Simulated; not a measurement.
Method: DFT PBE, scalar-relativistic, plane waves, PAW. All cells share a 420 eV cutoff and Γ-centred k meshes spaced at most about 0.3 Å⁻¹ (about 0.25 or finer for metals, 2π included). Spin is collinear in cells that carry moments; the others ran without spin or lost their moments.

Temperature and zero-point effects are left out.

Task: Order these relaxed structures of Yb4ScTl by energy, lowest first, with the energy over the lowest of them.
A. (no moments) Space group Pmmm (No. 47), orthorhombic, a = 3.313 Å, b = 5.477 Å, c = 9.768 Å. Yb on its first site has 5 Yb at 3.20–3.31 Å, 4 Sc at 3.59 Å and 2 Tl at 3.65 Å; Yb on its second site has 5 Yb at 3.18–3.31 Å, 4 Tl at 3.57 Å and 2 Sc at 3.69 Å; Sc has 2 Sc at 3.31 Å and 12 Yb at 3.59–3.69 Å; around Tl lie 2 Tl at 3.31 Å and 12 Yb at 3.57–3.65 Å.
B. (no moments) Space group P4mm (No. 99), tetragonal, a = 4.710 Å, c = 8.591 Å. Yb on a site of symmetry 4mm is surrounded by 1 Yb at 3.26 Å, 4 Tl at 3.33 Å and 4 Yb at 3.61 Å; Yb on a site of symmetry 2mm has 8 Yb at 3.33–3.61 Å, 2 Sc at 3.62 Å and 2 Tl at 3.65 Å; Sc is surrounded by 1 Tl at 3.05 Å, 4 Yb at 3.33 Å and 4 Yb at 3.62 Å; Tl has 1 Sc at 3.05 Å, 4 Yb at 3.33 Å and 4 Yb at 3.65 Å; 1 more site not described.
C. (parallel moments up to 0.4 μB) Space group P-3m1 (No. 164), trigonal, a = 3.618 Å, c = 16.712 Å. Yb on its first site has 3 Sc at 3.43 Å and 9 Yb at 3.62–3.73 Å; around Yb on its second site lie 3 Tl at 3.30 Å and 9 Yb at 3.62–3.73 Å; Sc has 6 Yb at 3.43 Å and 6 Sc at 3.62 Å; Tl is surrounded by 6 Yb at 3.30 Å and 6 Tl at 3.62 Å.
D. (no moments) Space group P6/mmm (No. 191), hexagonal, a = 5.518 Å, c = 6.580 Å. Yb is surrounded by 5 Yb at 3.19–3.31 Å, 3 Sc at 3.58 Å and 3 Tl at 3.59 Å; Sc is surrounded by 2 Tl at 3.29 Å and 12 Yb at 3.58 Å; around Tl lie 2 Sc at 3.29 Å and 12 Yb at 3.59 Å.
E. (parallel moments up to 0.4 μB) Space group P-6m2 (No. 187), hexagonal, a = 3.611 Å, c = 16.832 Å. Around Yb on its first site lie 3 Sc at 3.44 Å and 9 Yb at 3.61–3.74 Å; Yb on its second site is surrounded by 3 Tl at 3.31 Å and 9 Yb at 3.61–3.74 Å; Sc is surrounded by 6 Yb at 3.44 Å and 6 Sc at 3.61 Å; Tl is surrounded by 6 Yb at 3.31 Å and 6 Tl at 3.61 Å.

Result: C (0 meV/atom), E (15 meV/atom), D (28 meV/atom), A (66 meV/atom), B (135 meV/atom). Counting all near atoms (those within 1.25 times the shortest distance at each site; a slash parts the counts of unlike sites): C has Yb 12, Sc 12, Tl 12; E has Yb 12, Sc 12, Tl 12; D has Yb 11, Sc 14, Tl 14; A has Yb 11, Sc 14, Tl 14; B has Yb 9/12, Sc 9, Tl 9. All come from invented guesses.

The k mesh leaves some 4 meV/atom of noise in the energy of each metallic cell. Spin–orbit coupling, which can matter for Tl, is left out. The 4f shell of Yb is treated without a Hubbard U. The magnetic state reached may not be the lowest. Cells relaxed within their symmetry can be saddle points. Some types were kept out of the candidates beforehand, so the set may lack a known form.
